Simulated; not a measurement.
This guess for AlGaAs2 is about to be relaxed.

```cif
data_structure
_symmetry_space_group_name_H-M 'P6/mmm'
_symmetry_Int_Tables_number 191
_cell_length_a 3.8658
_cell_length_b 3.8658
_cell_length_c 6.6475
_cell_angle_alpha 90.000
_cell_angle_beta 90.000
_cell_angle_gamma 120.000
_cell_volume 86.04
loop_
_atom_site_label
_atom_site_type_symbol
_atom_site_symmetry_multiplicity
_atom_site_Wyckoff_symbol
_atom_site_fract_x
_atom_site_fract_y
_atom_site_fract_z
_atom_site_occupancy
Al1 Al 1 b 0.00000 0.00000 0.50000 1
Ga1 Ga 1 a 0.00000 0.00000 0.00000 1
As1 As 2 e 0.00000 0.00000 0.75341 1
```

Method: DFT PBE, scalar-relativistic, plane waves, PAW. Cutoff 420 eV, Gaussian smearing, Γ-centred meshes. Cell and atoms relax first on a coarse mesh and then on a finer one. In between, the cell is made exact in the group found at 0.06 Å. In metals the finer mesh still leaves noise of several meV/atom or more. The steps can't lower the symmetry of their start. No spin polarisation.

A guess keeps its type if space group and coordination stay and the shape of the cell changes little (axis ratios within about 15 %, angles within 6°); the volume may change.

Q: Does this structure survive the relaxation?

A: It doesn't keep its type. The symmetry stays P6/mmm (No. 191). The volume per atom shrinks by 11.9 %, from 21.5 to 19.0 Å³. The shortest distance goes from 1.64 Å (Ga–As) to 2.66 Å (Al–As). The ratio c/a of the conventional cell changes by a factor of 2.19. Counting neighbours within 15 % of an atom's shortest distance, the start has Al 2, As 2, Ga 2 and the end Al 8, As 8, Ga 8. In detail, at the end Al is surrounded by 2 As at 2.66 Å and 6 Al at 2.85 Å; around Ga lie 2 As at 2.71 Å and 6 Ga at 2.85 Å; As has 1 Al at 2.66 Å, 1 Ga at 2.71 Å and 6 As at 2.85 Å.

```cif
data_structure
_symmetry_space_group_name_H-M 'P6/mmm'
_symmetry_Int_Tables_number 191
_cell_length_a 2.8540
_cell_length_b 2.8540
_cell_length_c 10.7468
_cell_angle_alpha 90.000
_cell_angle_beta 90.000
_cell_angle_gamma 120.000
_cell_volume 75.81
loop_
_atom_site_label
_atom_site_type_symbol
_atom_site_symmetry_multiplicity
_atom_site_Wyckoff_symbol
_atom_site_fract_x
_atom_site_fract_y
_atom_site_fract_z
_atom_site_occupancy
Al1 Al 1 b 0.00000 0.00000 0.50000 1
Ga1 Ga 1 a 0.00000 0.00000 0.00000 1
As1 As 2 e 0.00000 0.00000 0.74763 1
```

The last run used an 18×18×6 mesh (in the run's order of axes) for its 4-atom cell and Gaussian smearing of 0.10 eV. A later test with randomly moved atoms led to a structure 37 meV/atom lower, so this end is a saddle point or a shallow minimum.

Wall-clock times with 4 atoms in the input, where recorded: PBE single point, 1.9 s; PBE cell relaxation (2 runs), 35 to 40 s each. They ran on one thread of Intel Xeon Platinum 8559C (Emerald Rapids). Launch command: `dft run input.yaml --threads 1 --pin off --max-ram 2560MiB --backend cpu --events-out ev --progress --plain --runs-dir out`. Each time covers all that its run computed. The hosts were shared with other jobs. The program was a development build.
